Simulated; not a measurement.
## Structure optimisation: iridium, bcc

Computed with DFT, RPBE, plane waves (420 eV) with PAW, scalar-relativistic. (PAW data from PBE, frozen cores regenerated.)

k-point mesh 14×14×14, Fermi-Dirac smearing 0.1 eV, no spin polarisation. Cell and atoms relax.

Starting structure:

```yaml
crystal:
  lattice:
    - [-1.5236668997, 1.5236668997, 1.5236668997]
    - [1.5236668997, -1.5236668997, 1.5236668997]
    - [1.5236668997, 1.5236668997, -1.5236668997]
  atoms:
    - { symbol: Ir, position: [0.0, 0.0, 0.0] }
hamiltonian:
  xc: rpbe
  pseudopotentials:
    kind: paw
    paw:
      Ir: "pseudopotentials/Ir.paw"
basis:
  ecutwfc: 420
  fft_grid_basis: typed
kpoints:
  mp_grid: { grid: [14, 14, 14], shift: [0, 0, 0] }
magnetization:
  spin_polarized: false
scf:
  occupations: { method: fermi_dirac, width: 0.1 }
relax:
  max_steps: 60
  f_tol: 0.01
  cell: {}
```

What cell does the relaxation end in?

Im-3m with a = 3.125 Å; 15.26 Å³ per atom against 14.15 at the start (7.9 %).

How much energy does the relaxation gain?

85.7 meV per atom.

Path of the relaxation (the plane waves are chosen anew near the end, which can shift the energy a little):

```csv
step,E − E(final) (meV/atom),V (Å³/atom),P (GPa),max force (eV/Å)
0,85.69,14.149,26.62,0.000
1,58.65,16.321,-16.36,0.000
2,1.91,15.420,-2.84,0.000
3,0.44,15.270,-0.08,0.000
4,0.43,15.266,0.00,0.000
5,-0.01,15.266,-0.06,0.000
6,-0.01,15.262,0.00,0.000
7,0.00,15.262,0.00,0.000
```

Cost: the RPBE relaxation behind this took 4.7 s of wall time on 2 threads of Intel Xeon Platinum 8488C (Sapphire Rapids). Command: `dft run input.yaml --threads 2 --pin off --max-ram 5120MiB --backend cpu --events-out ev --progress --plain --runs-dir out`. The host was shared, so the time is rough. The program was a development build.
